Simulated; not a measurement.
Elements on the sites of an ideal diamond lattice, at a guessed lattice constant:

```
C Ge Sn Pb
1.0
    -5.77627    5.77627    0.00000
    -5.77627    0.00000    5.77627
     0.00000    5.77627    5.77627
C Ge Sn Pb
4 4 4 4
Direct
  0.00000 0.00000 0.00000
  0.50000 0.50000 0.50000
  0.37500 0.87500 0.37500
  0.37500 0.37500 0.37500
  0.00000 0.00000 0.50000
  0.50000 0.50000 0.00000
  0.87500 0.37500 0.37500
  0.37500 0.37500 0.87500
  0.50000 0.00000 0.00000
  0.00000 0.50000 0.50000
  0.87500 0.87500 0.37500
  0.87500 0.37500 0.87500
  0.00000 0.50000 0.00000
  0.50000 0.00000 0.50000
  0.87500 0.87500 0.87500
  0.37500 0.87500 0.87500
```

Cell and atoms were relaxed without symmetry on coarser meshes and computed once more. These are results of DFT r2SCAN, scalar-relativistic, plane waves, PAW, not measurements.

Cutoff 500 eV; k points 5×5×5 on the computed 16-atom cell (Γ-centred); Gaussian smearing, width 0.10 eV; no spin polarisation.

The relaxation ran on 2×2×2 (shifted) and then 3×3×3 k points with a smearing of 0.1 eV, from sites shaken by 0.02 Å.

Problem. What does the relaxation give?

Solution. A volume of 26.76 Å³/atom and no gap on the mesh. It lies 0.88 eV/atom above the elements' standard states (static lattices, no corrections for gases). The atoms leave their sites by 0.45 Å (root mean square) and 0.82 Å at most, and the cell stretches by up to 3.8 % at fixed volume.

```xyz
16
Lattice="-5.9770 5.9733 0.2528 -6.2184 0.0124 6.1713 -0.1918 6.0354 5.9909" Properties=species:S:1:pos:R:3 pbc="T T T"
C    -0.0313    0.0575    0.0558
C    -6.1806    6.8311    6.2530
C    -8.0025    4.0318    8.1832
C    -4.3918    4.0314    4.2046
Ge   -0.4112    3.1001    2.9100
Ge   -5.7589    3.1681    3.2443
Ge   -7.3365    7.4814    5.0122
Ge   -5.0105    7.5199    7.4598
Sn   -2.7752    3.0481    0.4437
Sn   -3.3741    3.1025    5.8036
Sn  -11.0443    7.3950    7.7290
Sn   -7.4438   10.7186    7.5093
Pb   -9.0408    6.0389    3.3534
Pb   -3.1176    5.5359    3.0724
Pb  -11.1361   10.6694   11.1185
Pb   -7.6150    7.4586   10.7415
```

Spin-orbit coupling is left out, which matters for the bands of heavy elements.

Cost: 2 runs of about 19 core-minutes in all (earlier runs that led there not counted), on Intel Xeon 6975P-C (Granite Rapids) (shared hosts).